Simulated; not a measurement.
Two free-standing sheets computed with a plane-wave code: SiS2 (1T monolayer, relaxed with r2SCAN, a = 3.288 Å); ZnF2 (1T monolayer, relaxed with r2SCAN, a = 3.117 Å). These are one-electron levels of isolated sheets against the vacuum level; interface dipoles and quasiparticle corrections are left out. No spin polarisation and no zero-point or thermal terms; whether a cell exists isn't addressed.

```json
{"level": "PBE", "SiS2 valence top (eV)": "-6.49", "SiS2 conduction bottom (eV)": "-5.06", "ZnF2 valence top (eV)": "-8.87", "ZnF2 conduction bottom (eV)": "-4.21"}
{"level": "r2SCAN", "SiS2 valence top (eV)": "-6.78", "SiS2 conduction bottom (eV)": "-4.99", "ZnF2 valence top (eV)": "-9.32", "ZnF2 conduction bottom (eV)": "-3.91"}
{"level": "HSE06", "SiS2 valence top (eV)": "-7.09", "SiS2 conduction bottom (eV)": "-4.80", "ZnF2 valence top (eV)": "-10.71", "ZnF2 conduction bottom (eV)": "-3.54"}
{"level": "PBE0", "SiS2 valence top (eV)": "-7.45", "SiS2 conduction bottom (eV)": "-4.45", "ZnF2 valence top (eV)": "-11.12", "ZnF2 conduction bottom (eV)": "-3.19"}
```

**Work out the band offsets of the pair with HSE06.** Valence offset: -7.09 − (-10.71) = 3.62 eV, with SiS2 on top. Conduction offset: |-4.80 − (-3.54)| = 1.26 eV, with SiS2 lower.

**Which type of alignment is that, and where do carriers collect?** Type I: both edges of SiS2 lie inside the gap of ZnF2, so electrons and holes collect in SiS2. All levels in the table give this type.

**What is the lattice mismatch?** (3.117 − 3.288)/3.288 = -5.2 %, so a stack forms a moiré pattern or strains both layers.

**Do the edges of ZnF2 straddle the water redox levels at pH 0, −4.44 and −5.67 eV?** The conduction bottom, -3.54 eV, lies 0.90 eV above H⁺/H₂, and the valence top, -10.71 eV, 5.04 eV below O₂/H₂O: yes, before overpotentials and solvation.

Where an edge lies off the special points, it is a point of the mesh or the k point where a search put PBE's edge or least direct gap, reused for the other functionals, whose own edges may lie a little apart; PBE's own value is read along its path and can be a few hundredths of an eV high.

The meshes of the hybrids are coarse, so their gaps aren't converged to the digits shown.

Wall-clock times with 3 atoms in the input: PBE band structure (2 runs), 3 to 3.4 s each on 2 threads; r2SCAN relaxation (2 runs), 6.3 to 6.6 s each on one NVIDIA H100 GPU, with 2 threads; r2SCAN single point (2 runs), 7 to 7.5 s each on 2 threads; PBE relaxation (2 runs), 4.9 to 15 s each on one NVIDIA H100 GPU, with 2 threads; PBE0 single point (2 runs), 15 to 19 s each on one NVIDIA H100 GPU, with 2 threads; HSE06 single point (2 runs), 16 to 21 s each on one NVIDIA H100 GPU, with 2 threads. They ran on 2 threads of AMD EPYC 7R13 (Zen 3), plus one NVIDIA H100 GPU for 8 of the runs. Each time covers all that its run computed. The hosts were shared with other jobs. The program was a development build.
